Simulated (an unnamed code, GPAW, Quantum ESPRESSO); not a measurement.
# Photoemission of a SiC sheet with a substitutional Fe in every 6 sites, part 5 of 10

Wanted: the XPS lines and the band structure of a SiC sheet with a substitutional Fe in every 6 sites.

unnamed code, Quantum ESPRESSO 7.5 and GPAW 26.7.0; DFT, PBE, plane-wave PAW, default files, scalar-relativistic (the session's first sound run).

So far, gap on the path (eV): step 2 (the plain sheet) 2.55.

### Step 5. Quantum ESPRESSO: self-consistent run

This step: DFT, PBE, plane waves, ultrasoft GBRV pseudopotentials, scalar-relativistic (Quantum ESPRESSO 7.5).

The main run's cell is run in Quantum ESPRESSO, with other potentials, to see which digits hang on the program.

scf.in

```
&control
  calculation = 'scf'
  prefix = 'pes'
  outdir = './tmp'
  pseudo_dir = './pp'
  tprnfor = .true.
  tefield = .true.
  dipfield = .true.
/
&system
  ibrav = 0
  nat = 6
  ntyp = 3
  ecutwfc = 40.0
  ecutrho = 200.0
  occupations = 'smearing'
  nbnd = 27
  smearing = 'fd'
  degauss = 0.0022
  nspin = 2
  starting_magnetization(1) = 0.188
  starting_magnetization(3) = 0.075
  edir = 3
  emaxpos = 0.98
  eopreg = 0.04
  eamp = 0.0
/
&electrons
  conv_thr = 3.6e-08
  mixing_beta = 0.3
  electron_maxstep = 120
  mixing_mode = 'local-TF'
/
ATOMIC_SPECIES
Fe 55.8450 fe_pbe_v1.5.uspp.F.UPF
Si 28.0850 si_pbe_v1.uspp.F.UPF
C 12.0110 c_pbe_v1.2.uspp.F.UPF
CELL_PARAMETERS angstrom
 4.642500000 2.680348625 0.000000000
 -4.642500000 2.680348625 0.000000000
 0.000000000 0.000000000 14.628295004
ATOMIC_POSITIONS crystal
Fe 0.332133822 0.333620753 0.516166001
Si 0.665376563 1.000222208 0.478721690
C 0.332014890 0.011290059 0.481678991
C 1.009737030 0.333536476 0.481679592
Si -0.001229068 0.666888482 0.478742562
C 0.654364982 0.655848608 0.481587315
K_POINTS automatic
12 12 1 0 0 0
```

Started as:

```
$ OMP_NUM_THREADS=1 mpirun -n 8 pw.x -nk 8 -in scf.in > scf.out
```

The log of the run:

```text
Program PWSCF v.7.5 starts

     This program is part of the open-source Quantum ESPRESSO suite
     for quantum simulation of materials; please cite
         "P. Giannozzi et al., J. Phys.:Condens. Matter 21 395502 (2009);
         "P. Giannozzi et al., J. Phys.:Condens. Matter 29 465901 (2017);
         "P. Giannozzi et al., J. Chem. Phys. 152 154105 (2020);
          URL
     in publications or presentations arising from this work. More details at

     Parallel version (MPI & OpenMP), running on       8 processor cores
     Number of MPI processes:                 8
     Threads/MPI process:                     1

     MPI processes distributed on     1 nodes
     136043 MiB available memory on the printing compute node when the environment starts

     Current dimensions of program PWSCF are:
     Max number of different atomic species (ntypx) = 10
     Max number of k-points (npk) =  40000
     Max angular momentum in pseudopotentials (lmaxx) =  4
     Presently no symmetry can be used with electric field

     K-points division:     npool     =       8
     Subspace diagonalization in iterative solution of the eigenvalue problem:
     a serial algorithm will be used

     G-vector sticks info
     --------------------
     sticks:   dense  smooth     PW     G-vecs:    dense   smooth      PW
     Sum        1417    1135    349               117497    83949   13981

     Using Slab Decomposition

     bravais-lattice index     =            0
     lattice parameter (alat)  =      10.1302  a.u.
     unit-cell volume          =    2456.7644 (a.u.)^3
     number of atoms/cell      =            6
     number of atomic types    =            3
     number of electrons       =        36.00
     number of Kohn-Sham states=           27
     kinetic-energy cutoff     =      40.0000  Ry
     charge density cutoff     =     200.0000  Ry
     scf convergence threshold =      3.6E-08
     mixing beta               =       0.3000
     number of iterations used =            8  local-TF  mixing
     Exchange-correlation= SLA  PW   PBE  PBE
                           (   1   4   3   4   0   0   0)

     celldm(1)=  10.130250  celldm(2)=   0.000000  celldm(3)=   0.000000
     celldm(4)=   0.000000  celldm(5)=   0.000000  celldm(6)=   0.000000

     crystal axes: (cart. coord. in units of alat)
               a(1) = (   0.866025   0.500000   0.000000 )
               a(2) = (  -0.866025   0.500000   0.000000 )
               a(3) = (   0.000000   0.000000   2.728805 )

     reciprocal axes: (cart. coord. in units 2 pi/alat)
               b(1) = (  0.577350  1.000000 -0.000000 )
               b(2) = ( -0.577350  1.000000  0.000000 )
               b(3) = (  0.000000 -0.000000  0.366461 )

     PseudoPot. # 1 for Fe read from file:
     ./pp/fe_pbe_v1.5.uspp.F.UPF
     Pseudo is Ultrasoft + core correction, Zval = 16.0
     Generated by new atomic code, or converted to UPF format
     Using radial grid of  861 points,  6 beta functions with:
                l(1) =   0
                l(2) =   0
                l(3) =   1
                l(4) =   1
                l(5) =   2
                l(6) =   2
     Q(r) pseudized with  8 coefficients,  rinner =    1.000   1.000   1.000
                                                       1.000   1.000

     PseudoPot. # 2 for Si read from file:
     ./pp/si_pbe_v1.uspp.F.UPF
     Pseudo is Ultrasoft + core correction, Zval =  4.0
     Generated by new atomic code, or converted to UPF format
     Using radial grid of  899 points,  6 beta functions with:
                l(1) =   0
                l(2) =   0
                l(3) =   1
                l(4) =   1
                l(5) =   2
                l(6) =   2
     Q(r) pseudized with  8 coefficients,  rinner =    0.900   0.900   0.900
                                                       0.900   0.900

     PseudoPot. # 3 for C  read from file:
     ./pp/c_pbe_v1.2.uspp.F.UPF
     Pseudo is Ultrasoft + core correction, Zval =  4.0
     Generated by new atomic code, or converted to UPF format
     Using radial grid of  721 points,  4 beta functions with:
                l(1) =   0
                l(2) =   0
                l(3) =   1
                l(4) =   1
     Q(r) pseudized with  8 coefficients,  rinner =    1.100   1.100   1.100

     atomic species   valence    mass     pseudopotential
     Fe               16.00    55.84500     Fe( 1.00)
     Si                4.00    28.08500     Si( 1.00)
     C                 4.00    12.01100     C ( 1.00)

     Starting magnetic structure
     atomic species   magnetization
     Fe              0.188
     Si              0.000
     C               0.075

     No symmetry found

   Cartesian axes

     site n.     atom                  positions (alat units)
         1        Fe     tau(   1) = (  -0.0012877   0.3328773   1.4085161  )
         2        Si     tau(   2) = (  -0.2899848   0.8327994   1.3063379  )
         3        C      tau(   3) = (   0.2777559   0.1716525   1.3144078  )
         4        C      tau(   4) = (   0.5856069   0.6716368   1.3144095  )
         5        Si     tau(   5) = (  -0.5786068   0.3328297   1.3063949  )
         6        C      tau(   6) = (  -0.0012849   0.6551068   1.3141577  )

     number of k points=    74  Fermi-Dirac smearing, width (Ry)=  0.0022
                       cart. coord. in units 2pi/alat
        k(    1) = (   0.0000000   0.0000000   0.0000000), wk =   0.0069444
        k(    2) = (  -0.0481125   0.0833333   0.0000000), wk =   0.0138889
        k(    3) = (  -0.0962250   0.1666667   0.0000000), wk =   0.0138889
        k(    4) = (  -0.1443376   0.2500000   0.0000000), wk =   0.0138889
        k(    5) = (  -0.1924501   0.3333333   0.0000000), wk =   0.0138889
        k(    6) = (  -0.2405626   0.4166667   0.0000000), wk =   0.0138889
        k(    7) = (   0.2886751  -0.5000000   0.0000000), wk =   0.0069444
        k(    8) = (   0.0481125   0.0833333   0.0000000), wk =   0.0138889
        k(    9) = (  -0.0000000   0.1666667   0.0000000), wk =   0.0138889
        k(   10) = (  -0.0481125   0.2500000   0.0000000), wk =   0.0138889
        k(   11) = (  -0.0962250   0.3333333   0.0000000), wk =   0.0138889
        k(   12) = (  -0.1443376   0.4166667   0.0000000), wk =   0.0138889
        k(   13) = (  -0.1924501   0.5000000   0.0000000), wk =   0.0138889
        k(   14) = (   0.3367877  -0.4166667   0.0000000), wk =   0.0138889
        k(   15) = (   0.2886751  -0.3333333   0.0000000), wk =   0.0138889
[...]
total energy              =    -303.59723983 Ry
     estimated scf accuracy    <       0.00002649 Ry

     total magnetization       =     0.80 Bohr mag/cell
     absolute magnetization    =     0.95 Bohr mag/cell

     iteration # 15     ecut=    40.00 Ry     beta= 0.30
     Davidson diagonalization with overlap
     ethr =  7.36E-08,  avg # of iterations =  1.5

     negative rho (up, down):  1.809E-03 1.034E-03

[...]

     total energy              =    -303.59724287 Ry
     estimated scf accuracy    <       0.00001267 Ry

     total magnetization       =     0.80 Bohr mag/cell
     absolute magnetization    =     0.94 Bohr mag/cell

     iteration # 16     ecut=    40.00 Ry     beta= 0.30
     Davidson diagonalization with overlap
     ethr =  3.52E-08,  avg # of iterations =  2.0

     negative rho (up, down):  2.004E-03 1.237E-03

[...]

     total energy              =    -303.59724690 Ry
     estimated scf accuracy    <       0.00000225 Ry

     total magnetization       =     0.80 Bohr mag/cell
     absolute magnetization    =     0.95 Bohr mag/cell

     iteration # 17     ecut=    40.00 Ry     beta= 0.30
     Davidson diagonalization with overlap
     ethr =  6.26E-09,  avg # of iterations =  2.0

     negative rho (up, down):  2.024E-03 1.265E-03

[...]

     total energy              =    -303.59724736 Ry
     estimated scf accuracy    <       0.00000094 Ry

     total magnetization       =     0.80 Bohr mag/cell
     absolute magnetization    =     0.95 Bohr mag/cell

     iteration # 18     ecut=    40.00 Ry     beta= 0.30
     Davidson diagonalization with overlap
     ethr =  2.60E-09,  avg # of iterations =  1.8

     negative rho (up, down):  2.050E-03 1.295E-03

     Adding external electric field

     Computed dipole along edir(3) :
        Dipole                0.0926 Ry au,          0.2354 Debye
        Dipole field          0.0005 Ry au,

        Potential amp.       -0.0251 Ry
        Total length         26.5377 bohr

     Adding external electric field

     Computed dipole along edir(3) :
        Dipole                0.0926 Ry au,          0.2354 Debye
        Dipole field          0.0005 Ry au,

        Potential amp.       -0.0251 Ry
        Total length         26.5377 bohr

     total energy              =    -303.59724750 Ry
     estimated scf accuracy    <       0.00000052 Ry

     total magnetization       =     0.81 Bohr mag/cell
     absolute magnetization    =     0.95 Bohr mag/cell

     iteration # 19     ecut=    40.00 Ry     beta= 0.30
     Davidson diagonalization with overlap
     ethr =  1.45E-09,  avg # of iterations =  1.9

     negative rho (up, down):  2.068E-03 1.317E-03

     Adding external electric field

     Computed dipole along edir(3) :
        Dipole                0.0922 Ry au,          0.2343 Debye
        Dipole field          0.0005 Ry au,

        Potential amp.       -0.0250 Ry
        Total length         26.5377 bohr

     Adding external electric field

     Computed dipole along edir(3) :
        Dipole                0.0922 Ry au,          0.2343 Debye
        Dipole field          0.0005 Ry au,

        Potential amp.       -0.0250 Ry
        Total length         26.5377 bohr

     total energy              =    -303.59724760 Ry
     estimated scf accuracy    <       0.00000014 Ry

     total magnetization       =     0.81 Bohr mag/cell
     absolute magnetization    =     0.96 Bohr mag/cell

     iteration # 20     ecut=    40.00 Ry     beta= 0.30
     Davidson diagonalization with overlap
     ethr =  3.89E-10,  avg # of iterations =  2.0

     negative rho (up, down):  2.102E-03 1.352E-03

     Adding external electric field

     Computed dipole along edir(3) :
        Dipole                0.0915 Ry au,          0.2327 Debye
        Dipole field          0.0005 Ry au,

        Potential amp.       -0.0249 Ry
        Total length         26.5377 bohr

     Adding external electric field

     Computed dipole along edir(3) :
        Dipole                0.0915 Ry au,          0.2327 Debye
        Dipole field          0.0005 Ry au,

        Potential amp.       -0.0249 Ry
        Total length         26.5377 bohr

     total energy              =    -303.59724766 Ry
     estimated scf accuracy    <       0.00000007 Ry

     total magnetization       =     0.81 Bohr mag/cell
     absolute magnetization    =     0.96 Bohr mag/cell

     iteration # 21     ecut=    40.00 Ry     beta= 0.30
     Davidson diagonalization with overlap
     ethr =  1.89E-10,  avg # of iterations =  1.9

     negative rho (up, down):  2.108E-03 1.361E-03

     Adding external electric field

     Computed dipole along edir(3) :
        Dipole                0.0912 Ry au,          0.2318 Debye
        Dipole field          0.0005 Ry au,

        Potential amp.       -0.0248 Ry
        Total length         26.5377 bohr

     Adding external electric field

     Computed dipole along edir(3) :
        Dipole                0.0912 Ry au,          0.2318 Debye
        Dipole field          0.0005 Ry au,

        Potential amp.       -0.0248 Ry
        Total length         26.5377 bohr

     Magnetic moment per site  (integrated on atomic sphere of radius R)
     atom   1 (R=0.138)  charge= 12.7037  magn=  0.5652
     atom   2 (R=0.140)  charge=  0.8216  magn=  0.0059
     atom   3 (R=0.138)  charge=  2.5931  magn= -0.0061
     atom   4 (R=0.138)  charge=  2.5933  magn= -0.0061
     atom   5 (R=0.140)  charge=  0.8216  magn=  0.0059
     atom   6 (R=0.138)  charge=  2.5930  magn= -0.0061

     End of self-consistent calculation

     Number of k-points >= 100: set verbosity='high' to print the bands.

     the Fermi energy is    -1.8298 ev

!    total energy              =    -303.59724769 Ry
     estimated scf accuracy    <       0.00000003 Ry
     smearing contrib. (-TS)   =      -0.00053060 Ry
     internal energy E=F+TS    =    -303.59671709 Ry

     The total energy is F=E-TS. E is the sum of the following terms:
     one-electron contribution =    -848.26102682 Ry
     hartree contribution      =     425.59808500 Ry
     xc contribution           =     -48.26941237 Ry
     ewald contribution        =     167.33559457 Ry
     electric field correction =       0.00004254 Ry

     total magnetization       =     0.81 Bohr mag/cell
     absolute magnetization    =     0.96 Bohr mag/cell

     convergence has been achieved in  21 iterations

     negative rho (up, down):  2.108E-03 1.361E-03

     Forces acting on atoms (cartesian axes, Ry/au):

     atom    1 type  1   force =    -0.00019899   -0.00004380    0.00044687
     atom    2 type  2   force =    -0.00006572   -0.00006798   -0.00019476
     atom    3 type  3   force =     0.00140909   -0.00052395   -0.00006960
     atom    4 type  3   force =    -0.00096247   -0.00052153   -0.00000075
     atom    5 type  2   force =    -0.00019355   -0.00015748   -0.00023938
     atom    6 type  3   force =     0.00001165    0.00131475    0.00005762

     Total force =     0.002367     Total SCF correction =     0.000061

     XML data file, charge density, pseudopotentials, collected wavefunctions

     Called by init_run:

     Called by electrons:

     Called by c_bands:

     Called by *egterg:

     Called by h_psi:

     General routines

     Parallel routines

=------------------------------------------------------------------------------=
   JOB DONE.
=------------------------------------------------------------------------------=
```

This step gave:

* free energy: -4130.6510 eV
* Fermi energy: -1.830 eV
* absolute magnetization: 0.96 μB
* magnetization: 0.81 μB
* site moments: 0.5652, 0.0059, -0.0061, -0.0061, 0.0059, -0.0061 μB

The cell carries a net spin moment of 0.81 μB and an absolute one of 0.96 μB.

### Step 6. Quantum ESPRESSO: planar potential

pp.x writes the bare plus Hartree potential and average.x takes its planar mean, whose flat part in the vacuum is the vacuum level.

pp.in

```
&inputpp
  prefix = 'pes'
  outdir = './tmp'
  filplot = 'v.dat'
  plot_num = 11
/
```

average.in

```
1
v.dat
1.0
400
3
3.779
```

Started as:

```
$ OMP_NUM_THREADS=1 pp.x -in pp.in > pp.out
$ OMP_NUM_THREADS=1 average.x < average.in > average.out
```

The log of the run:

```text
[banner, memory and clock lines left out]
Program POST-PROC v.7.5 starts

          URL

     ./tmp/pes.save/

     IMPORTANT: XC functional enforced from input :
     Exchange-correlation= PBE
                           (   1   4   3   4   0   0   0)
     Any further DFT definition will be discarded
     Please, verify this is what you really want

     G-vector sticks info

     Check: negative core charge=   -0.000007

     negative rho (up, down):  2.108E-03 1.361E-03

     Adding external electric field

     Computed dipole along edir(3) :
        Dipole                0.0912 Ry au,          0.2318 Debye
        Dipole field          0.0005 Ry au,

        Potential amp.       -0.0248 Ry
        Total length         26.5377 bohr

     Adding external electric field

     Computed dipole along edir(3) :
        Dipole                0.0912 Ry au,          0.2318 Debye
        Dipole field          0.0005 Ry au,

        Potential amp.       -0.0248 Ry
        Total length         26.5377 bohr

     Calling punch_plot, plot_num =  11

     Adding external electric field

     Computed dipole along edir(3) :
        Dipole                0.0912 Ry au,          0.2318 Debye
        Dipole field          0.0005 Ry au,

        Potential amp.       -0.0248 Ry
        Total length         26.5377 bohr

     Writing data to file  v.dat
     Message from routine chdens:
     namelist plot not found or invalid, exiting
```

Numbers from this step:

```
work function, upper face : 4.383 eV
work function, lower face : 4.734 eV
```

From the Fermi level. Table of planar mean, electrostatic potential by z:

z (Å), planar mean, electrostatic potential (eV) and a bar from the least value:
```
      0.0        4.6 ##############################
      0.5        4.7 ##############################
      1.0        4.7 ##############################
      1.5        4.7 ##############################
      2.0        4.7 ##############################
      2.5        4.7 ##############################
      3.0        4.7 ##############################
      3.5        4.7 ##############################
      4.0        4.7 ##############################
      4.5        4.7 ##############################
      5.0        4.6 ##############################
      5.5        4.1 #############################
      6.0        2.0 ###########################
      6.5       -6.1 ################
      7.0      -19.1 
      7.5      -13.9 #######
      8.0       -2.4 #####################
      8.5        2.6 ###########################
      9.0        3.9 #############################
      9.5        4.2 #############################
     10.0        4.3 ##############################
     10.5        4.4 ##############################
     11.0        4.4 ##############################
     11.5        4.4 ##############################
     12.0        4.4 ##############################
     12.5        4.4 ##############################
     13.0        4.4 ##############################
     13.5        4.4 ##############################
     14.0        4.4 ##############################
     14.5        4.5 ##############################
```

(Continued in part 6 of 10.)

[Logs are printed without paths, hosts, clocks, repeated set-up lines and the standing remarks that a program may print on its own settings, such as how far it seeks lower states.]

[Hosts, paths, dates, database ids (printed as entryN), source tags and the programs' standing remarks are cut or masked in the printed files.]

[Maps of the electrostatic potential energy from the unnamed code leave out the sawtooth potential of an applied field or a dipole correction, so their vacuum need not be flat; work functions include it.]
